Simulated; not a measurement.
## AlH3 (P6/mmm) at 2 levels of theory

One geometry, relaxed with PBE; plane waves with PAW potentials, scalar-relativistic. No spin polarisation. Gaps are the least over mesh and band path; pressure is positive in compression.

```cif
data_structure
_symmetry_space_group_name_H-M 'P6/mmm'
_symmetry_Int_Tables_number 191
_cell_length_a 6.5808
_cell_length_b 6.5808
_cell_length_c 3.4298
_cell_angle_alpha 90.000
_cell_angle_beta 90.000
_cell_angle_gamma 120.000
_cell_volume 128.63
loop_
_atom_site_label
_atom_site_type_symbol
_atom_site_symmetry_multiplicity
_atom_site_Wyckoff_symbol
_atom_site_fract_x
_atom_site_fract_y
_atom_site_fract_z
_atom_site_occupancy
Al1 Al 3 f 0.50000 0.00000 0.00000 1
H1 H 3 g 0.50000 0.00000 0.50000 1
H2 H 6 l 0.58709 0.79355 0.00000 1
```

```json
{"level": "PBE", "cutoff (eV)": "420", "k mesh": "6×6×8", "gap (eV)": "2.22", "pressure (GPa)": "0.0"}
```

Problem. What comes out on the same cell with LDA?

Solution.
```json
{"level": "LDA", "cutoff (eV)": "420", "k mesh": "6×6×8", "gap (eV)": "1.86", "pressure (GPa)": "-1.7"}
```

The cell was found from a structure generator's guess, not taken from experiment.

Wall times with 12 atoms in the input, where recorded: PBE cell relaxation, 13 s; LDA single point, 26 s; PBE single point, 27 s. They ran on one thread of Arm Neoverse V2. The times give a sense of scale, and aren't a controlled comparison. The hosts were shared with other jobs. The program was a development build.
